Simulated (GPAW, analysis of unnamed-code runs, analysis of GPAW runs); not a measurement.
**Charge-transition level of the Ti on the Ga site in GaAs (PBE) (GPAW)**

Aim: the charge-transition level of the Ti on the Ga site in GaAs, to be set beside the measurement. Set-up: PBE, LCAO dzp, h 0.18, 64-site cell, PBE lattice, k: the zone centre alone then 2x2x2 shifted, dielectric constants 10.9 and 12.9 (handbook). The model is a cell of 64 host atoms with 1 Ga taken out and 1 Ti put in. The level is the Fermi energy at which two charge states have equal formation energy, after a correction for the images of the charge. A larger cell tests how far the defect's images disturb the number.

What was measured. (+1/0) level below the conduction-band bottom: 0.9 eV, by DLTS; Ti(4+/3+) donor level, value from Fig. 2 (“Band-Edge Hydrostatic Deformation Potentials in III-V Semiconductors”, 1987, D. D. Nolte, W. Walukiewicz, and E. E. Haller). The runs below try to reproduce this.

Calculated with GPAW 26.7.0; GPAW LCAO dzp PAW DFT, PBE; relaxation of all atoms of a defect supercell.

### 1. Starting point

The cell holds 64 atoms: 31 Ga, 32 As and 1 Ti. Cell: a = 11.533 Å, b = 11.533 Å, c = 11.533 Å, α = 90.0°, β = 90.0°, γ = 90.0°. It derives from GaAs (space group F-43m). Nearest the centre at fractional (0.500, 0.500, 0.500): Ti57 at 0.05 Å, As16 at 2.47 Å, As23 at 2.47 Å, As38 at 2.50 Å, As61 at 2.52 Å, Ga34 at 4.04 Å, Ga51 at 4.05 Å, Ga27 at 4.07 Å. The cell carries charge +1.

The host's primitive cell comes from a first run (GPAW LCAO dzp PAW DFT, PBE; relaxation of cell and atoms of a defect-free cell): vectors of 4.078, 4.078 and 4.078 Å. That is 23.97 Å³ an atom, 6.1 % over the diffraction cell's volume. The supercell is built on it.

### 2. Relaxation, charge +1

Every later number rests on the structure around the defect, so the atoms are relaxed at the host's lattice first.

The input, run.py:

```python
import numpy as np
from ase.io import read, write
from ase.parallel import parprint, world
from gpaw import GPAW
from ase.optimize import BFGS

atoms = read('POSCAR')
calc = GPAW(mode='lcao',
            h=0.18,
            basis='dzp',
            xc='PBE',
            kpts={'size': (1, 1, 1), 'gamma': True},
            charge=1,
            occupations={'name': 'fermi-dirac', 'width': 0.01},
            nbands=140,
            convergence={'density': 1e-05, 'forces': 0.001},
            maxiter=150,
            symmetry='off',
            txt='gpaw.txt')
atoms.calc = calc
opt = BFGS(atoms, trajectory='relax.traj', logfile='-')
done = opt.run(fmax=0.02, steps=80)
parprint('Converged:', done)
energy = atoms.get_potential_energy()
forces = atoms.get_forces()
parprint(f'Energy: {energy:.6f} eV, largest force {np.linalg.norm(forces, axis=1).max():.4f} eV/A')
calc.write('gs.gpw')
write('final.xyz', atoms)
for s in range(calc.get_number_of_spins()):
    parprint('Levels (eV), spin', s, calc.get_eigenvalues(kpt=0, spin=s)[-16:].round(3))
```

The input, POSCAR:

```
Ga As Ga As Ga As Ga As Ga As Ga As Ga As Ti Ga As
 1.0000000000000000
    11.5333821635829494    0.0000000000000000    0.0000000000000003
     0.0000000000000071   -0.0000000000000071  -11.5333821635829725
     0.0000000000000036   11.5333821635829512    0.0000000000000163
 Ga  As  Ga  As  Ga  As  Ga  As  Ga  As  Ga  As  Ga  As  Ti  Ga  As 
   4   4   4   4   4   4   4   4   4   4   4   4   4   4   1   3   4
Direct
 -0.0039674959610988  0.0014128795857571 -0.0010281382204153
 -0.0006257484430010  0.2532778082052495  0.2472325583328381
  0.2487602633848867 -0.0040644411527517  0.2508588901946287
  0.2536954398083755  0.2478892215869286  0.0008262325574854
  0.1259279558890999  0.1265469175488250  0.1289421141937052
  0.1258703249522908  0.3738351491271406  0.3709158870578457
  0.3763951340731481  0.1244006286471468  0.3709393748626377
  0.3776230425657983  0.3738570212232984  0.1217430738078877
  0.0012591486360622 -0.0041170312898670  0.5005088410321723
 -0.0027954583676358  0.2520975250341679  0.7474348250797817
  0.2460640311653177  0.0015496628594869  0.7509492183520136
  0.2495440408104605  0.2493630392970717  0.5042638836060408
  0.1259520158193451  0.1266936019561204  0.6211244741653328
  0.1248040198730293  0.3733630656765261  0.8790095333476589
  0.3711724145584897  0.1270353997774261  0.8750325563805801
  0.3761393252414115  0.3745312800114527  0.6208434916954417
 -0.0035826352179412  0.4976226775538973  0.0005544222288895
 -0.0032503107393872  0.7471462738899550  0.2497066597338665
  0.2464622337373697  0.4975324970467493  0.2504358442062909
  0.2492313432358345  0.7535544127297255 -0.0023600080616667
  0.1276791153794768  0.6239564942005508  0.1217553494110974
  0.1261235164742244  0.8758967711667597  0.3790899672769240
  0.3791052867539401  0.6239653855151240  0.3740669867734647
  0.3786965935105892  0.8731501059756440  0.1236933215186085
 -0.0042253420962579  0.5007839691393254  0.5005711371846061
 -0.0040542833021928  0.7484910375898072  0.7502830909317675
  0.2477523831513394  0.4978113693596503  0.7470079379105370
  0.2522579960651353  0.7519480537463342  0.5031465634423432
  0.1237490396061415  0.6287042613625439  0.6268729302428520
  0.1268451802083779  0.8731541796832947  0.8715384138853615
  0.3724038728185645  0.6272502905761084  0.8723560183715502
  0.3708957736031320  0.8763569522282619  0.6253291331868257
  0.5035380427721361  0.0020702131141736 -0.0014109543330321
  0.4975204423018840  0.2530230339909254  0.2518728001059607
  0.7486929222957011 -0.0040085395316919  0.2489912979512014
  0.7483274884179771  0.2467285727831372  0.0023010410900790
  0.6231611820917551  0.1270565804029072  0.1283441810657608
  0.6254728020991691  0.3719987184322657  0.3780924240850334
  0.8731987125078432  0.1286388340735791  0.3734806012035805
  0.8747904008313634  0.3777504655941816  0.1216555523926786
  0.4981908298390289  0.0039396977160016  0.4999974779677052
  0.4957160823902863  0.2498361449825674  0.7506446104031971
  0.7460585152516669  0.0005413573142587  0.7517221937644817
  0.7535994766675546  0.2486118727353982  0.5019776732648401
  0.6228769072841386  0.1281878674070876  0.6270308374145669
  0.6253161493433356  0.3733375691709406  0.8789913272311103
  0.8717863381295579  0.1267072063284901  0.8773562991442994
  0.8741231203923854  0.3724897989170421  0.6284240754407542
  0.5021646236503909  0.4966840138979370 -0.0017643587357896
  0.4981523143132329  0.7531008124515192  0.2475988875767919
  0.7496275962681711  0.5032970345888212  0.2527901970371461
  0.7475735677575035  0.7490590935814666  0.0034671952367294
  0.6238622898460833  0.6277498692437882  0.1281524841069360
  0.6235488237533943  0.8788675072140967  0.3736844019909484
  0.8773952833674439  0.6220436075812886  0.3729223374145777
  0.8731587233387852  0.8766278227132290  0.1285713043237469
  0.4970541905705949  0.5027598867858883  0.5015809974257317
  0.4985130867487639  0.7504440491369631  0.7540479909180634
  0.7506493348854832  0.5042559318341399  0.7494903633106683
  0.7466810301283153  0.7525983013638973  0.4989862987922069
  0.6254833885081339  0.6237030371357708  0.6291083503541492
  0.6246282345919956  0.8707398983533203  0.8757124917507262
  0.8729697095754344  0.6272405739328282  0.8781067781768482
  0.8759546405175532  0.8791529591279833  0.6242025578265412
```

The run is started by

```bash
$ OMP_NUM_THREADS=1 mpirun -n 4 gpaw python run.py > stdout
```

Output:

```text
__  _  _
 | _ |_)|_||  |
 |__||  | ||/\| - 26.7.0

Input parameters:
  mode=LCAO(),
  basis={'default': 'dzp'},
  charge=1,
  convergence={'density': 1e-05, 'forces': 0.001},
  h=0.18,
  kpts=MonkhorstPack(size=(1, 1, 1), gamma=True),
  maxiter=150,
  nbands=140,
  occupations=Occupations(name='fermi-dirac', width=0.01),
  symmetry=Symmetry(point_group=False, time_reversal=False),
  xc=XC(name='PBE')

                    Ga            Ga   As
           Ga           As
               As        Ga   As
             Ga Ga         Ga  Ga
                 As  As         As As
       Ga         Ga  Ga        Ga
            As         As As         As
         Ga         Ga Gas        Ga   As
           Ga As         Ti As
               Ga  As        Gas As
             Ga Ga         Ga  Ga
                 As  As         As As
       Ga         Ga  Ga        Ga
            As        As  As         As
         Ga   As       Ga
                            AGa
              Ga   As            As

Atoms  # Å, Bohr magnetons
|    | symbol |         x |         y |          z |    initial magnetic moments |
|----|--------|-----------|-----------|------------|-----------------------------|
|  0 |     Ga | -0.045759 | -0.011858 |  -0.016295 | ( 0.0000,  0.0000,  0.0000) |
|  1 |     Ga | -0.007217 |  2.851428 |  -2.921150 | ( 0.0000,  0.0000,  0.0000) |
|  2 |     Ga |  2.869047 |  2.893251 |   0.046877 | ( 0.0000,  0.0000,  0.0000) |
|  3 |     Ga |  2.925966 |  0.009529 |  -2.859001 | ( 0.0000,  0.0000,  0.0000) |
|  4 |     As |  1.452375 |  1.487139 |  -1.459514 | ( 0.0000,  0.0000,  0.0000) |
|  5 |     As |  1.451711 |  4.277915 |  -4.311584 | ( 0.0000,  0.0000,  0.0000) |
|  6 |     As |  4.341109 |  4.278186 |  -1.434760 | ( 0.0000,  0.0000,  0.0000) |
|  7 |     As |  4.355271 |  1.404109 |  -4.311836 | ( 0.0000,  0.0000,  0.0000) |
|  8 |     Ga |  0.014522 |  5.772560 |   0.047483 | ( 0.0000,  0.0000,  0.0000) |
|  9 |     Ga | -0.032241 |  8.620451 |  -2.907537 | ( 0.0000,  0.0000,  0.0000) |
| 10 |     Ga |  2.837951 |  8.660984 |  -0.017873 | ( 0.0000,  0.0000,  0.0000) |
| 11 |     Ga |  2.878087 |  5.815868 |  -2.875999 | ( 0.0000,  0.0000,  0.0000) |
| 12 |     As |  1.452653 |  7.163666 |  -1.461206 | ( 0.0000,  0.0000,  0.0000) |
| 13 |     As |  1.439412 | 10.137953 |  -4.306139 | ( 0.0000,  0.0000,  0.0000) |
| 14 |     As |  4.280873 | 10.092085 |  -1.465148 | ( 0.0000,  0.0000,  0.0000) |
| 15 |     As |  4.338159 |  7.160425 |  -4.319612 | ( 0.0000,  0.0000,  0.0000) |
| 16 |     Ga | -0.041320 |  0.006394 |  -5.739273 | ( 0.0000,  0.0000,  0.0000) |
| 17 |     Ga | -0.037487 |  2.879962 |  -8.617124 | ( 0.0000,  0.0000,  0.0000) |
| 18 |     Ga |  2.842543 |  2.888372 |  -5.738232 | ( 0.0000,  0.0000,  0.0000) |
| 19 |     Ga |  2.874480 | -0.027219 |  -8.691031 | ( 0.0000,  0.0000,  0.0000) |
| 20 |     As |  1.472572 |  1.404251 |  -7.196329 | ( 0.0000,  0.0000,  0.0000) |
| 21 |     As |  1.454631 |  4.372189 | -10.102052 | ( 0.0000,  0.0000,  0.0000) |
| 22 |     As |  4.372366 |  4.314258 |  -7.196431 | ( 0.0000,  0.0000,  0.0000) |
| 23 |     As |  4.367653 |  1.426602 | -10.070374 | ( 0.0000,  0.0000,  0.0000) |
| 24 |     Ga | -0.048732 |  5.773278 |  -5.775733 | ( 0.0000,  0.0000,  0.0000) |
| 25 |     Ga | -0.046760 |  8.653302 |  -8.632633 | ( 0.0000,  0.0000,  0.0000) |
| 26 |     Ga |  2.857423 |  8.615528 |  -5.741449 | ( 0.0000,  0.0000,  0.0000) |
| 27 |     Ga |  2.909388 |  5.802982 |  -8.672504 | ( 0.0000,  0.0000,  0.0000) |
| 28 |     As |  1.427245 |  7.229965 |  -7.251087 | ( 0.0000,  0.0000,  0.0000) |
| 29 |     As |  1.462954 | 10.051786 | -10.070421 | ( 0.0000,  0.0000,  0.0000) |
| 30 |     As |  4.295076 | 10.061215 |  -7.234317 | ( 0.0000,  0.0000,  0.0000) |
| 31 |     As |  4.277683 |  7.212160 | -10.107360 | ( 0.0000,  0.0000,  0.0000) |
[...]
| 56 |     Ti |  5.732716 |  5.784925 |  -5.798522 | ( 0.0000,  0.0000,  0.0000) |
[...]
Unit cell  # Å
| periodic |         x |         y |          z |   lengths |    angles |
|----------|-----------|-----------|------------|-----------|-----------|
|      yes | 11.533382 |  0.000000 |   0.000000 | 11.533382 | 90.000000 |
|      yes |  0.000000 | -0.000000 | -11.533382 | 11.533382 | 90.000000 |
|      yes |  0.000000 | 11.533382 |   0.000000 | 11.533382 | 90.000000 |

Number of symmetries: 1
Symmetry operations  # r_c * U_cc + t_c -> r_c
|   | kind |            matrix            |
|---|------|------------------------------|
| 0 |  E   |  1, 0, 0,  0, 1, 0,  0, 0, 1 |

BZ-sampling:
  Number of BZ points: 1
  Number of IBZ points: 1

  Monkhorst-Pack size: [1, 1, 1]
  Monkhorst-Pack shift: [0, 0, 0]

K-points  # in reciprocal-cell coordinates
|   |                                coordinates |     weight |
|---|--------------------------------------------|------------|
| 0 | (  0.00000000,   0.00000000,   0.00000000) | 1.00000000 |

basis functions: 848
Spin-components: 1 (collinear spins)
Bands:           140
Projectors:      321
Spin-degeneracy: 2
Datatype:        <class 'float'>

Density:
  Valence electrons: 265.0
  Components: 1
  Grid points: [64 64 64]
  Charge: 1.0  # |e|

Potential:
  Grid points: [64 64 64]

species:
  Ga:
    name:    Gallium
    Z:       31.0
    valence: 3
    core:    28
    charge:  0.0  # [|e|]
    compensation charges:
      type: gauss
      rc: 0.37  # [Å]
      lmax: 2
    cutoffs:
      filter: 2.06  # [Å]
      core: 4.17  # [Å]
    projectors
    | kind |    occ | energy [eV] | rcut [Å] |
    |------|--------|-------------|----------|
    |   4s |  2.000 |      -8.945 |    1.164 |
    |   4p |  1.000 |      -2.580 |    1.164 |
    |    s |        |      18.266 |    1.164 |
    |    p |        |      24.631 |    1.164 |
    |    d |        |       0.000 |    1.164 |

    LCAO basis set for Ga:
      Name: dzp
      File: <dir>
      Number of radial functions: 5
      Number of spherical harmonics: 13
        l=0, rc=7.2656 Bohr: 4s-sz confined orbital
        l=1, rc=10.3438 Bohr: 4p-sz confined orbital
        l=0, rc=4.1406 Bohr: 4s-dz split-valence wave
        l=1, rc=6.0938 Bohr: 4p-dz split-valence wave
        l=2, rc=10.3438 Bohr: d-type Gaussian polarization
      Number of RI-basis functions 0

  As:
    name:    Arsenic
    Z:       33.0
    valence: 5
    core:    28
    charge:  0.0  # [|e|]
    compensation charges:
      type: gauss
      rc: 0.33  # [Å]
      lmax: 2
    cutoffs:
      filter: 1.87  # [Å]
      core: 2.96  # [Å]
    projectors
[...]
|----|--------|-----------|-----------|------------|-----------------------------|
[...]
| 56 |     Ti |  5.758336 |  5.773119 |  -5.771986 | ( 0.0000,  0.0000,  0.0000) |
[...]
Unit cell  # Å
| periodic |         x |         y |          z |   lengths |    angles |
|----------|-----------|-----------|------------|-----------|-----------|
|      yes | 11.533382 |  0.000000 |   0.000000 | 11.533382 | 90.000000 |
|      yes |  0.000000 | -0.000000 | -11.533382 | 11.533382 | 90.000000 |
|      yes |  0.000000 | 11.533382 |   0.000000 | 11.533382 | 90.000000 |

Initialization done in: 2.415 s

convergence criteria:
- Maximum integral of absolute [dens]ity change: 1e-05 electrons / valence electron
- Maximum change in the atomic [forces] across last 2 cycles: 0.001 eV/Ang OR
Maximum error relative to the maximum force is below inf
- Maximum [total energy] change in last 3 cyles: 0.0005 eV / valence electron
- Maximum integral of absolute [eigenst]ate change: 4e-08 eV^2 / valence electron
maximum number of iterations: 150

SCF iterations
|iter     | |      energy | eigst |  dens |force |
|---------|-|-------------|-------|-------|------|
|iter:   1| | -260.500887c|      c|       |      |
[...]
|iter:   5| | -260.500845c|      c| -4.23 |      |
|iter:   6| | -260.500844c|      c| -4.45 |      |
|iter:   7| | -260.500844c|      c| -4.85 |      |
|iter:   8| | -260.500844c|      c| -5.23c|-1.87 |
|iter:   9| | -260.500844c|      c| -5.60c|-3.76c|

Converged in 9 steps
SCF loop duration: 46.507 s (5.167 s/step)
Energy contributions relative to reference atoms: (reference = -3630743.986884)

Energy contributions:
  Kinetic:         772.795599
  Coulomb:        -704.352259
  Zero:              1.891501
  External:          0.000000
  Xc:             -330.835685
  Entropy:          -0.000000
  Spinorbit:         0.000000
  ----------------------------
  Free energy:    -260.500844
  Extrapolated:   -260.500844

dipole moment: (237.645928, -169.330878, 228.202987)  # |e|*Ang

Fermi level: 4.445
Eigenvalues  # (at kpt = [0.000, 0.000, 0.000])
| band index |      eig [eV] | occ [0-2] |
|------------|---------------|-----------|
[...]
|        ... |               |           |
[...]
Gap: 0.333 eV
Transition (v -> c):
  (s=0, k=0, n=131, [0.00, 0.00, 0.00]) -> (s=0, k=0, n=132, [0.00, 0.00, 0.00])
No difference between direct/indirect transitions

Forces  # eV/Ang
|        x |        y |        z |
|----------|----------|----------|
[...]
Ga  As        Ga   As
           Ga            Ga
               As             As
             Ga Ga         Ga  Ga
                 As  As         As As
       Ga         Ga  Ga        Ga
            As         As As         As
         Ga         Ga Gas        Ga   As
           Ga As         Ti As
              Gas  As        Gas As
             Ga Ga         Ga  Ga
                 As  As         As As
       Ga         Ga  Ga        Ga
            As         As As         As
         Ga            Ga
              As            As
              Ga   As        Ga  As

Atoms  # Å, Bohr magnetons
|    | symbol |         x |         y |          z |    initial magnetic moments |
|----|--------|-----------|-----------|------------|-----------------------------|
[...]
| 43 |     Ga |  8.661048 |  5.795721 |  -2.871526 | ( 0.0000,  0.0000,  0.0000) |
[...]
| 48 |     Ga |  5.756630 |  0.006563 |  -5.773362 | ( 0.0000,  0.0000,  0.0000) |
| 49 |     Ga |  5.770359 |  2.868458 |  -8.670855 | ( 0.0000,  0.0000,  0.0000) |
| 50 |     Ga |  8.651081 |  2.875581 |  -5.784460 | ( 0.0000,  0.0000,  0.0000) |
| 51 |     Ga |  8.648767 |  0.008021 |  -8.654474 | ( 0.0000,  0.0000,  0.0000) |
| 52 |     As |  7.199236 |  1.443481 |  -7.213082 | ( 0.0000,  0.0000,  0.0000) |
| 53 |     As |  7.195211 |  4.326773 | -10.102440 | ( 0.0000,  0.0000,  0.0000) |
| 54 |     As | 10.084115 |  4.328374 |  -7.212273 | ( 0.0000,  0.0000,  0.0000) |
| 55 |     As | 10.082913 |  1.449980 | -10.095533 | ( 0.0000,  0.0000,  0.0000) |
| 56 |     Ti |  5.758143 |  5.772907 |  -5.771011 | ( 0.0000,  0.0000,  0.0000) |
| 57 |     Ga |  5.742247 |  8.671588 |  -8.672753 | ( 0.0000,  0.0000,  0.0000) |
| 58 |     Ga |  8.655176 |  8.670860 |  -5.754697 | ( 0.0000,  0.0000,  0.0000) |
| 59 |     Ga |  8.650807 |  5.751504 |  -8.670298 | ( 0.0000,  0.0000,  0.0000) |
| 60 |     As |  7.190990 |  7.207295 |  -7.206003 | ( 0.0000,  0.0000,  0.0000) |
| 61 |     As |  7.204372 | 10.106493 | -10.098378 | ( 0.0000,  0.0000,  0.0000) |
| 62 |     As | 10.087097 | 10.099377 |  -7.216209 | ( 0.0000,  0.0000,  0.0000) |
| 63 |     As | 10.084629 |  7.210841 | -10.102388 | ( 0.0000,  0.0000,  0.0000) |

Unit cell  # Å
| periodic |         x |         y |          z |   lengths |    angles |
|----------|-----------|-----------|------------|-----------|-----------|
|      yes | 11.533382 |  0.000000 |   0.000000 | 11.533382 | 90.000000 |
|      yes |  0.000000 | -0.000000 | -11.533382 | 11.533382 | 90.000000 |
|      yes |  0.000000 | 11.533382 |   0.000000 | 11.533382 | 90.000000 |

Initialization done in: 2.429 s

convergence criteria:
- Maximum integral of absolute [dens]ity change: 1e-05 electrons / valence electron
- Maximum change in the atomic [forces] across last 2 cycles: 0.001 eV/Ang OR
Maximum error relative to the maximum force is below inf
- Maximum [total energy] change in last 3 cyles: 0.0005 eV / valence electron
- Maximum integral of absolute [eigenst]ate change: 4e-08 eV^2 / valence electron
maximum number of iterations: 150

SCF iterations
|iter     | |      energy | eigst |  dens |force |
|---------|-|-------------|-------|-------|------|
|iter:   1| | -260.501113c|      c|       |      |
|iter:   2| | -260.501107c|      c| -3.89 |      |
|iter:   3| | -260.501094c|      c| -3.94 |      |
|iter:   4| | -260.501094c|      c| -4.22 |      |
|iter:   5| | -260.501091c|      c| -4.37 |      |
|iter:   6| | -260.501091c|      c| -4.66 |      |
|iter:   7| | -260.501091c|      c| -5.05c|-1.91 |
|iter:   8| | -260.501091c|      c| -5.49c|-3.79c|

Converged in 8 steps
SCF loop duration: 43.724 s (5.466 s/step)
Energy contributions relative to reference atoms: (reference = -3630743.986884)

Energy contributions:
  Kinetic:         772.795791
  Coulomb:        -704.351982
  Zero:              1.891421
  External:          0.000000
  Xc:             -330.836321
  Entropy:          -0.000000
  Spinorbit:         0.000000
  ----------------------------
  Free energy:    -260.501091
  Extrapolated:   -260.501091

dipole moment: (237.608574, -169.281635, 228.098425)  # |e|*Ang

Fermi level: 4.445
Eigenvalues  # (at kpt = [0.000, 0.000, 0.000])
| band index |      eig [eV] | occ [0-2] |
|------------|---------------|-----------|
[...]
|        ... |               |           |
[...]
|        132 |         4.606 |     0.000 |
|        133 |         5.023 |     0.000 |
|        134 |         5.023 |     0.000 |
|        135 |         5.279 |     0.000 |
|        136 |         5.279 |     0.000 |
|        137 |         5.280 |     0.000 |
|        138 |         5.533 |     0.000 |
|        139 |         5.846 |     0.000 |

Gap: 0.333 eV
Transition (v -> c):
  (s=0, k=0, n=131, [0.00, 0.00, 0.00]) -> (s=0, k=0, n=132, [0.00, 0.00, 0.00])
No difference between direct/indirect transitions

Forces  # eV/Ang
|        x |        y |        z |
|----------|----------|----------|
[...]
|  0.00931 | -0.00533 | -0.00476 |  # Ti  56
| -0.00318 | -0.00462 |  0.00744 |  # Ga  57
| -0.00188 | -0.00817 | -0.00278 |  # Ga  58
|  0.00761 |  0.00768 |  0.00561 |  # Ga  59
| -0.00168 | -0.00349 | -0.00360 |  # As  60
| -0.00361 | -0.00575 | -0.00117 |  # As  61
|  0.00273 |  0.00543 |  0.00194 |  # As  62
| -0.00417 |  0.00675 |  0.00482 |  # As  63

# Writing to gs.gpw (mode='')
```

Run time: 16 min. Hardware: 4 MPI ranks of Arm Neoverse V2, shared host; peak memory 2.8 GiB; 65 min of CPU time.

[end of part 1 of 4]

[Logs are printed without paths, hosts, clocks, repeated set-up lines and the standing remarks that a program may print on its own settings, such as how far it seeks lower states.]

[Hosts, paths, dates, database ids (printed as entryN), source tags and the programs' standing remarks are cut or masked in the printed files.]

[For some hosts the program warned that the k-mesh of the response run may be too coarse for force constants and the static dielectric constant; such warnings are not shown here.]
